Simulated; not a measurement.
Level of theory: DFT PBE, scalar-relativistic, plane waves, PAW, and for the lanthanide a 4f-in-core norm-conserving potential. Cutoff 690 eV, Γ-centred meshes of about 0.25 Å⁻¹ or finer for metals and 0.3 Å⁻¹ for insulators (2π included), Gaussian smearing. No spin polarisation.

Temperature and zero-point effects are left out.

Two relaxed structures of TbHgB4:

1.

```xyz
6
Lattice="-1.5863 2.9010 4.1304 1.5863 -2.9010 4.1304 1.5863 2.9010 -4.1304" Properties=species:S:1:pos:R:3 pbc="T T T"
Tb    1.5863    0.0000    0.0000
B     1.5863    1.8377    2.0994
B     0.0000    1.0634    6.2298
B     0.0000    1.0634    2.0310
B     1.5863    1.8377   -2.0994
Hg    0.0000    0.0000    4.1304
```

2.

```xyz
6
Lattice="3.2596 0.0000 0.0000 0.0000 4.0094 0.0000 0.0000 0.0000 5.4079" Properties=species:S:1:pos:R:3 pbc="T T T"
Tb    1.6298    0.0000    2.7040
B     0.0000    2.0047    3.6103
B     1.6298    2.0047    0.8745
B     1.6298    2.0047    4.5335
B     0.0000    2.0047    1.7976
Hg    0.0000    0.0000    0.0000
```

Task: Which is lower in energy, and by how much?

Result: Cell 2 is lower, by 30 meV/atom. Cell 1 has space group Immm (No. 71), 12.7 Å³/atom and no gap on its mesh; cell 2 has space group Pmmm (No. 47), 11.8 Å³/atom and no gap. Counting B atoms around Hg and Tb (those within 1.25 times the shortest such distance or 1.15 times the sum of covalent radii; the shortest distance is added where it is long for a bond), cell 1 has Tb 12, Hg 4 and cell 2 has Tb 12, Hg 12 from 2.7 Å. Cell 1 holds B–B chains (shortest 1.77 Å); cell 2 holds B–B nets (shortest 1.75 Å). The denser one is the lower, and pressure would at first widen the difference. Even the lower one lies +0.07 eV/atom against the reference forms of the elements (uncorrected), so neither is stable at this level. In cell 1, Tb is surrounded by 12 B at 2.79 Å, 2 Hg at 2.90 Å and 2 Tb at 3.17 Å; B has 2 B at 1.77 Å, 1 B at 2.13 Å, 1 Hg at 2.35 Å and 3 Tb at 2.79 Å; Hg has 4 B at 2.35 Å and 2 Tb at 2.90 Å. In cell 2, around Tb lie 12 B at 2.71–2.74 Å and 4 Hg at 3.16 Å; B on its first site is surrounded by 3 B at 1.81–1.87 Å, 2 Hg at 2.69 Å and 4 Tb at 2.74 Å; Hg is surrounded by 12 B at 2.69–2.73 Å and 4 Tb at 3.16 Å; 1 more site not described. Both come from trial cells of a structure search, whose lowest cell (Immm, 12.0 Å³/atom) lies 72 meV/atom below the lower of the two.

Spin–orbit coupling, which can matter for Hg, is left out. With atoms moved at random, cell 2 (by 14 meV/atom) fell into a lower structure. Cell 1 had no clear such test and can be a saddle point. Some types were kept out of the candidates beforehand, so the set may lack a known form.

The lanthanide is trivalent by construction, without f bands, f moments or other valences.

Run times: 3 of the runs behind this (PBE cell relaxation; inputs of 6 atoms) took 65 s to 4.4 min of wall time each, on one thread of AMD EPYC 9R45 (Zen 5). Launch command: `dft run input.yaml --threads 1 --pin off --max-ram 2816MiB --backend cpu --events-out ev --progress --plain --runs-dir out`. The hosts were shared, and the program was a development build.
